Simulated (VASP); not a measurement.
# NaF in VASP: work function with PBE+D3(BJ)

Aim: the work function of NaF with PBE+D3(BJ).

All numbers are computed with VASP 6.6.1; they aren't measurements. Logs are shortened: lines on timing, memory, paths and dates and some standing lists are left out, and cuts for length are marked.

### Step 1. The structure

The cell holds a slab with vacuum, 12 atoms: a = 3.271 Å, b = 3.271 Å, c = 25.564 Å, α = 90.00°, β = 90.00°, γ = 90.00°.

The cell was built by a generator and needn't be a form met in nature.

### Step 2. Work function, PBE+D3(BJ)

The input, INCAR:

```
PREC = Accurate
ENCUT = 520
EDIFF = 1E-6
ISMEAR = 0
SIGMA = 0.03
LREAL = F
LASPH = T
NELM = 60
ALGO = Normal
ISIF = 2
LWAVE = F
LCHARG = T
LDIPOL = T
IDIPOL = 3
DIPOL = 0.5 0.5 0.500
GGA = PE
IVDW = 12
LVHAR = T
LVACPOTAV = T
KPAR = 4
```

The input, KPOINTS:

```
Automatic mesh
0
Gamma
  8 8 1
```

The input, POSCAR:

```
NaF                                     
1.0
    3.2706517100      0.0000000000      0.0000000000
    0.0000000000      3.2706517100      0.0000000000
    0.0000000000      0.0000000000     25.5635000000
  Na              F             
     6     6
Direct
     1.0000000000000000    0.0000000000000000    0.2730324246733328
     0.5000000000000000    0.5000000000000000    0.3638124530860158
     1.0000000000000000    1.0000000000000000    0.4546524431423639
     0.5000000000000000    0.5000000000000000    0.5453475568576358
     1.0000000000000000    1.0000000000000000    0.6361875469139844
     0.5000000000000000    0.5000000000000000    0.7269675753266672
     0.5000000000000000    0.5000000000000000    0.2719011455445949
     0.0000000000000000    0.0000000000000000    0.3638096610700742
     0.5000000000000000    0.5000000000000000    0.4546658569949172
     0.0000000000000000    0.0000000000000000    0.5453341430050829
     0.5000000000000000    0.5000000000000000    0.6361903389299257
     1.0000000000000000    1.0000000000000000    0.7280988544554047
```

Potentials or basis: VASP PAW PBE potentials, release 64 (Na_pv, F).

Launch:

```console
> cat potpaw_PBE.64/Na_pv/POTCAR potpaw_PBE.64/F/POTCAR > POTCAR
> mpirun -np 4 vasp_std > vasp.out
```

OUTCAR:

```text
PREC = Accurate
   ENCUT = 520
   EDIFF = 1E-6
   ISMEAR = 0
   LREAL = F
   LASPH = T
   NELM = 60
   ISIF = 2
   GGA = PE
   IVDW = 12
 IVDW          = 12

 ion  position               nearest neighbor table
   1  0.000  0.000  0.273-   7 2.31   7 2.31   7 2.31   7 2.31   8 2.32
   2  0.500  0.500  0.364-   8 2.31   8 2.31   8 2.31   8 2.31   9 2.32   7 2.35
   3  0.000  0.000  0.455-   9 2.31   9 2.31   9 2.31   9 2.31  10 2.32   8 2.32
   4  0.500  0.500  0.545-  10 2.31  10 2.31  10 2.31  10 2.31   9 2.32  11 2.32
   5  0.000  0.000  0.636-  11 2.31  11 2.31  11 2.31  11 2.31  10 2.32  12 2.35
   6  0.500  0.500  0.727-  12 2.31  12 2.31  12 2.31  12 2.31  11 2.32
   7  0.500  0.500  0.272-   1 2.31   1 2.31   1 2.31   1 2.31   2 2.35
   8  0.000  0.000  0.364-   2 2.31   2 2.31   2 2.31   2 2.31   1 2.32   3 2.32
   9  0.500  0.500  0.455-   3 2.31   3 2.31   3 2.31   3 2.31   4 2.32   2 2.32
  10  0.000  0.000  0.545-   4 2.31   4 2.31   4 2.31   4 2.31   3 2.32   5 2.32
  11  0.500  0.500  0.636-   5 2.31   5 2.31   5 2.31   5 2.31   6 2.32   4 2.32
  12  0.000  0.000  0.728-   6 2.31   6 2.31   6 2.31   6 2.31   5 2.35

  LATTYP: Found a simple tetragonal cell.
 ALAT       =     3.2706517100
 C/A-ratio  =     7.8160263662

  Lattice vectors:

 A1 = (   3.2706517100,   0.0000000000,   0.0000000000)
 A2 = (   0.0000000000,   3.2706517100,   0.0000000000)
 A3 = (   0.0000000000,   0.0000000000,  25.5635000000)

Analysis of symmetry for initial positions (statically):
=====================================================================
 Subroutine PRICEL returns:
 Original cell was already a primitive cell.

 Routine SETGRP: Setting up the symmetry group for a
 simple tetragonal supercell.

 Subroutine GETGRP returns: Found 16 space group operations
 (whereof  8 operations were pure point group operations)
 out of a pool of 16 trial point group operations.

The static configuration has the point symmetry C_4v.
 The point group associated with its full space group is D_4h.

Analysis of symmetry for dynamics (positions and initial velocities):
=====================================================================
 Subroutine PRICEL returns:
 Original cell was already a primitive cell.

 Routine SETGRP: Setting up the symmetry group for a
 simple tetragonal supercell.

 Subroutine GETGRP returns: Found 16 space group operations
 (whereof  8 operations were pure point group operations)
 out of a pool of 16 trial point group operations.

The dynamic configuration has the point symmetry C_4v.
[... 128 lines left out ...]
   IMIX   =      4    mixing-type and parameters
     AMIX     =   0.40;   BMIX     =  1.00
     AMIX_MAG =   1.60;   BMIX_MAG =  1.00
  volume/ion in A,a.u.               =      22.79       153.78
  Fermi-wavevector in a.u.,A,eV,Ry     =   1.104600  2.087391 16.601022  1.220141
  Thomas-Fermi vector in A             =   2.241075
   LORBIT       =      0    0 simple, 1 ext, 2 COOP (PROOUT), +10 PAW based schemes
   GGA     = PE    functional components
   LHFCALC =     F    Hartree Fock is set to
   AEXX    =    0.0000 exact exchange contribution
   IVDW    =    12    specifies the selected vdW correction
   LEPSILON=     F    determine dielectric tensor
   LRPA    =     F    only Hartree local field effects (RPA)
 non-spin polarized calculation
 Gauss-broadening in eV      SIGMA  =   0.03
  energy-cutoff  :      520.00
  volume of cell :      273.46
 maximum number of plane-waves:      7416
   NGX = 13   NGY = 13   NGZ = 95

 dipolmoment           0.000000      0.000000     -0.000000 electrons x Angstroem

 number of electron      83.9999978 magnetization

 dipolmoment           0.000000      0.000000      0.000000 electrons x Angstroem

 Free energy of the ion-electron system (eV)
  ---------------------------------------------------
  ext. energy  EPLUGINS =         0.00000000
  ---------------------------------------------------
  free energy    TOTEN  =       -51.03093192 eV

  energy without entropy =      -51.03093192  energy(sigma->0) =      -51.03093192

 E-fermi :  -4.0593     XC(G=0):  -5.4029

 val. band max:       -4.2028370469   @ k =   0.0000   0.0000   0.0000
 cond. band min:       1.5619493110   @ k =   0.0000   0.0000   0.0000
 fundamental gap:      5.7647863580
 Fermi energy:        -4.0592676256

 k-point     1 :       0.0000    0.0000    0.0000
  band No.  band energies     occupation
      1     -23.7971      2.00000
      2     -23.7901      2.00000
      3     -23.6765      2.00000
      4     -23.6613      2.00000
      5     -23.4888      2.00000
      6     -23.4888      2.00000
[... 784 lines left out ...]
     49       8.8916      0.00000
     50       8.8933      0.00000

------------------------ aborting loop because EDIFF is reached ----------------------------------------

 Edisp (eV)   -1.74345

 E8    (eV) :    -0.7666

  FORCE on cell =-STRESS in cart. coord.  units (eV):
  Direction    XX          YY          ZZ          XY          YZ          ZX
  --------------------------------------------------------------------------------------
  -------------------------------------------------------------------------------------
  Total      -0.90830    -0.90830    -0.25485     0.00000     0.00000     0.00000
  in kB      -5.32169    -5.32169    -1.49314     0.00000     0.00000     0.00000
  external pressure =       -4.05 kB  Pullay stress =        0.00 kB

 VOLUME and BASIS-vectors are now :
 -----------------------------------------------------------------------------
  energy-cutoff  :      520.00
  volume of cell :      273.46
      direct lattice vectors                 reciprocal lattice vectors
     3.270651710  0.000000000  0.000000000     0.305749462  0.000000000  0.000000000
     0.000000000  3.270651710  0.000000000     0.000000000  0.305749462  0.000000000
     0.000000000  0.000000000 25.563500000     0.000000000  0.000000000  0.039118274

 POSITION                                       TOTAL-FORCE (eV/Angst)
 -----------------------------------------------------------------------------------
      0.00000      0.00000      6.97966         0.000000     -0.000000      0.003165
      1.63533      1.63533      9.30032        -0.000000     -0.000000     -0.009320
      0.00000      0.00000     11.62251        -0.000000     -0.000000      0.000327
      1.63533      1.63533     13.94099         0.000000      0.000000     -0.000327
      0.00000      0.00000     16.26318         0.000000      0.000000      0.009320
      1.63533      1.63533     18.58384         0.000000      0.000000     -0.003165
      1.63533      1.63533      6.95074        -0.000000      0.000000      0.001087
      0.00000      0.00000      9.30025         0.000000     -0.000000     -0.000454
      1.63533      1.63533     11.62285         0.000000     -0.000000     -0.007670
      0.00000      0.00000     13.94065         0.000000     -0.000000      0.007670
      1.63533      1.63533     16.26325         0.000000     -0.000000      0.000454
      0.00000      0.00000     18.61276         0.000000     -0.000000     -0.001087
 -----------------------------------------------------------------------------------
    total drift:                                0.000000     -0.000000      0.000000

  FREE ENERGIE OF THE ION-ELECTRON SYSTEM (eV)
  ---------------------------------------------------
  free  energy   TOTEN  =       -52.7743808743 eV

  energy  without entropy=      -52.7743808743  energy(sigma->0) =      -52.77438087

 vacuum level on the upper side and lower side of the slab         2.638         2.638
```

Run time: 2.1 min. Hardware: 4 MPI ranks of AMD EPYC 7R43 (Zen 3), shared host; peak memory 0.38 GiB.

What came out:

```
Free energy                            : -52.7744 eV
Largest force                          : 0.009 eV/Å
Band gap on the k mesh                 : 5.76 eV, direct
Dispersion energy per atom             : -0.145 eV
Ionisation potential of the upper face : 6.84 eV
```

Forces in eV/Å, atoms in the order of the input:
```
Na   0.000  0.000  0.003
Na   0.000  0.000 -0.009
Na   0.000  0.000  0.000
Na   0.000  0.000  0.000
Na   0.000  0.000  0.009
Na   0.000  0.000 -0.003
F    0.000  0.000  0.001
F    0.000  0.000  0.000
F    0.000  0.000 -0.008
F    0.000  0.000  0.008
F    0.000  0.000  0.000
F    0.000  0.000 -0.001
```

Levels at points of the mesh, in eV from the valence-band top:
| k point | band 39 | band 40 | band 41 | band 42 | band 43 | band 44 | band 45 | band 46 |
| --- | --- | --- | --- | --- | --- | --- | --- | --- |
| (0.00, 0.00, 0.00) | 0.00 | 0.00 | 0.00 | 0.00 | 5.76 | 5.84 | 6.61 | 7.30 |
| (0.50, 0.00, 0.00) | -0.21 | -0.21 | -0.08 | -0.08 | 9.22 | 9.22 | 9.51 | 9.51 |
| (0.50, 0.50, 0.00) | -0.50 | -0.50 | -0.15 | -0.15 | 12.01 | 12.01 | 12.59 | 12.59 |

A hybrid or GW would open this gap; PBE tends to underestimate it.
